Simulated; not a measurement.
Cu Kα1 powder pattern (kinematic, no thermal factors).
2θ (°) (relative intensity): 12.34 (65), 12.82 (1), 24.83 (4), 25.88 (1), 28.69 (50), 28.70 (1), 28.76 (3), 28.77 (100), 36.10 (17), 36.13 (15), 36.16 (30), 36.17 (32), 37.63 (4), 45.54 (34), 45.68 (17), 46.20 (14), 46.23 (28), 47.36 (5), 47.38 (5), 47.50 (5), 50.94 (12), 54.69 (8), 54.83 (16), 59.40 (4), 59.44 (4), 59.56 (8), 59.58 (7), 60.49 (2), 60.53 (2), 60.62 (2), 65.03 (1), 66.82 (5), 67.00 (9), 70.67 (9), 70.72 (9), 70.80 (9), 71.17 (4), 71.23 (7), 73.82 (7), 73.94 (7), 74.10 (7), 77.91 (4), 77.95 (3), 78.01 (3), 78.04 (3), 78.19 (3), 78.19 (4), 82.93 (1), 82.99 (1), 83.06 (1), 84.10 (3), 84.39 (6), 84.66 (5), 84.70 (5), 84.88 (5), 86.06 (2), 86.11 (2), 86.11 (1), 86.13 (3), 88.70 (2), 88.77 (4)

The pattern is computed from a structure relaxed with DFT PBE, scalar-relativistic, plane waves, PAW. No spin polarisation. Its elements are Hf, Te, Zr.

Q: Give the structure.

A: Hf3ZrTe8.
Space group P2/m (No. 10). a = 9.944 Å, b = 3.969 Å, c = 9.951 Å, α = 90.00°, β = 92.16°, γ = 90.00°
```csv
atom,site,symmetry,x,y,z
Zr,1h,2/m,0.5000,0.5000,0.5000
Hf,2m,m,0.7494,0.0000,0.7492
Hf,1b,2/m,0.0000,0.5000,0.0000
Te,2m,m,0.7929,0.0000,0.0398
Te,2n,m,0.0428,0.5000,0.2898
Te,2m,m,0.2902,0.0000,0.5401
Te,2n,m,0.5430,0.5000,0.7917
```

A pattern alone doesn't exclude other cells with like lines; this is the one computed.

The cell was found from a structure generator's guess, not taken from experiment. No dispersion correction is applied, so the spacing between layers, chains or molecules is poorly fixed.

Wall time of the runs with 12 atoms in the input, where recorded: PBE single point, 5.2 min; PBE cell relaxation, 8.5 min. They ran on 4 threads of Intel Xeon at 2.5 GHz (Skylake/Cascade Lake). Launch command: `dft run input.yaml --threads 4 --pin off --max-ram 8192MiB --backend cpu --events-out ev --progress --plain --runs-dir out`. The times give a sense of scale, and aren't a controlled comparison. The hosts were shared, so the times are rough. The program was a development build.
